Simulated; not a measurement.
Two states of Ba₂CuTeO₆

```yaml
crystal:
  lattice:
    - [5.70887, 0.00000, 0.00000]
    - [2.70245, -5.30074, 0.00000]
    - [0.00000, 0.00000, 15.45057]
  atoms:
    - { symbol: Cu, position: [0.75074, 0.64912, 0.25807] }
    - { symbol: O, position: [0.21760, 0.19455, 0.03660] }
    - { symbol: O, position: [0.05839, 0.50681, 0.19214] }
    - { symbol: O, position: [0.54397, 0.50299, 0.18372] }
    - { symbol: O, position: [0.68992, 0.18442, 0.03491] }
    - { symbol: Te, position: [0.38916, 0.37245, 0.11677] }
    - { symbol: O, position: [0.26049, 0.62959, 0.04825] }
    - { symbol: O, position: [0.53533, 0.04892, 0.18251] }
    - { symbol: Ba, position: [0.71368, 0.71532, 0.04383] }
    - { symbol: Ba, position: [0.05447, 0.00840, 0.18915] }
```

Single point with PBE. Cutoff 420 eV, PAW datasets, 4×4×1 (shifted by 0, 0.5, 0 steps) k mesh, gaussian filling (width 0.0358 eV).

State A: no moments (no spin polarisation). State B: O2 up (collinear spin).

Which state is lower, and how do they differ?

State B is lower by 13.1 meV an atom at zero smearing.

```
state  free energy (meV/atom)  largest moment in a small sphere (μB)  net moment (μB/cell)  gap on mesh (eV)  pressure (GPa)  largest force (eV/Å)
    A                    12.7                                   0.00                  0.00             metal             0.9                  9.88
    B                     0.0                                   0.45                  1.00             metal             0.9                  9.63
```

Origin: a slab in vacuum, so it need not be a known compound. Caveats: the exchange-correlation potential is rough where the density is thin; the k mesh is coarse if the cell is a metal; atoms or cell far from equilibrium; stress is the mean over slab and vacuum; odd electron count without spin polarisation, so a magnetic state may lie lower.

Of two timed runs behind this (inputs of 10 atoms), the shorter needed 59 s of wall time and the longer 91 s, on 2 threads (processor not recorded). The program was a development build.
